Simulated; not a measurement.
# Zn-67 quadrupolar fingerprints

Computed with an electronic-structure code: DFT, r2SCAN, plane waves and PAW, scalar-relativistic, 500 eV cutoff. Q(Zn-67) = 122.0 mb, I = 5/2. The cells come from the COD and the Materials Project (computed, not necessarily observed phases), with the atoms relaxed (PBE, cell held). Forces reach 0.5 eV/Å in them. Spin–orbit coupling is left out, which moves gradients at and beside heavy atoms (Ba) by some per cent and at some sites by far more.

Q: Rank the structures by their largest Zn-67 |C_Q|, smallest first.
A.
ZnCu2GeS4
```cif
data_ZnCu2GeS4
_symmetry_space_group_name_H-M 'Pmn2_1'
_symmetry_Int_Tables_number 31
_cell_length_a 7.4030
_cell_length_b 6.4698
_cell_length_c 6.1521
_cell_angle_alpha 90.000
_cell_angle_beta 90.000
_cell_angle_gamma 90.000
loop_
_atom_site_label
_atom_site_type_symbol
_atom_site_symmetry_multiplicity
_atom_site_Wyckoff_symbol
_atom_site_fract_x
_atom_site_fract_y
_atom_site_fract_z
Zn Zn 2 a 0.5000 0.1567 0.9990
Cu Cu 4 b 0.7483 0.3291 0.5070
Ge Ge 2 a 0.5000 0.8328 0.4995
S9 S 2 a 0.5000 0.8210 0.8671
S11 S 2 a 0.5000 0.1616 0.3792
S13 S 4 b 0.7547 0.3400 0.8751
```
B.
CaZnSi2O6
```cif
data_CaZnSi2O6
_symmetry_space_group_name_H-M 'C2/c'
_symmetry_Int_Tables_number 15
_cell_length_a 9.7955
_cell_length_b 8.9781
_cell_length_c 5.2510
_cell_angle_alpha 90.000
_cell_angle_beta 106.033
_cell_angle_gamma 90.000
loop_
_atom_site_label
_atom_site_type_symbol
_atom_site_symmetry_multiplicity
_atom_site_Wyckoff_symbol
_atom_site_fract_x
_atom_site_fract_y
_atom_site_fract_z
Ca Ca 4 e 0.5000 0.7997 0.7500
Zn Zn 4 e 0.5000 0.4056 0.7500
Si Si 8 f 0.2869 0.0931 0.7292
O9 O 8 f 0.1156 0.0896 0.6445
O13 O 8 f 0.3597 0.2502 0.8253
O17 O 8 f 0.3521 0.0208 0.4927
```
C.
BaZnCO3F2
Space group P6_3/m (No. 176); a = 4.8523, c = 9.8540 Å, γ = 120.00°.

```csv
site,Wyckoff,site symmetry,x,y,z
Ba,2b,-3..,0.0000,0.0000,0.0000
Zn,2c,-6..,0.3333,0.6667,0.2500
C,2d,-6..,0.6667,0.3333,0.2500
O,6h,m..,0.3753,0.2711,0.2500
F,4f,3..,0.3333,0.6667,0.0440
```

A: A (2.95 MHz), B (4.63 MHz), C (5.57 MHz).

In ZnCu2GeS4 (Pmn2_1) small gradients can still move by 0.1 × 10²¹ V/m² or more with the k-mesh.

Timing: 3 timed runs behind this (inputs of 16 to 20 atoms) needed 21 s to 2.9 min of wall time each, on one thread of Intel Xeon Platinum 8488C (Sapphire Rapids). Launch command of the longest: `dft run input.yaml --threads 1 --pin off --max-ram 3072MiB --backend cpu --events-out ev --progress --plain --runs-dir out`. The hosts were shared, and the program was a development build.
